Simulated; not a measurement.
How far is this BeSe from the hull?

These are results of DFT PBE, scalar-relativistic, plane waves, PAW, not measurements. Settings: cutoff 420 eV, Γ-centred meshes spaced at most about 0.3 Å⁻¹ (2π included), Gaussian smearing. No spin polarisation.

Energies over the elements count from the elements' standard structures at the same level, with no fitted energy shifts.

All energies are static (0 K, no zero-point motion). No dispersion correction is applied, so the spacing and binding between layers, chains or molecules are poorly described (P2), and this can change margins and order among such cells. The reference form of Se is held partly by dispersion forces, which this level lacks.

The competitors are the elements and 1 reference phase of this chemical system (from databases or known types: BeSe), relaxed at the same level; other known phases may be missing.

The candidate was reached from: 4-connected net, two elements spread over the vertices.

```xyz
6
Lattice="3.5632 0.0000 0.0000 0.0000 7.1531 0.0000 -1.6395 0.0000 5.2461" Properties=species:S:1:pos:R:3 pbc="T T T"
Be    0.0000    5.3580    0.0000
Be    0.5169    6.7359    3.7215
Be    1.4068    6.7359    1.5247
Se    0.0000    0.4847    0.0000
Se   -0.1035    4.6490    3.8636
Se    2.0272    4.6490    1.3826
```

Question: Where does it stand against these competitors?

Answer: Not the lowest form: another structure of the same formula lies lower. Its formation energy is -0.068 eV/atom. The lowest competing phase at this composition is this:

```csv
phase,space group,source,share of atoms,ΔE_f (eV/atom)
BeSe,F-43m (No. 216),COD,1.0000,-0.797
```

The candidate lies 0.73 eV/atom above this phase. The candidate matches no cell in the subsets of the Crystallography Open Database and the Materials Project at hand. The margin is far too high for a likely synthesis.
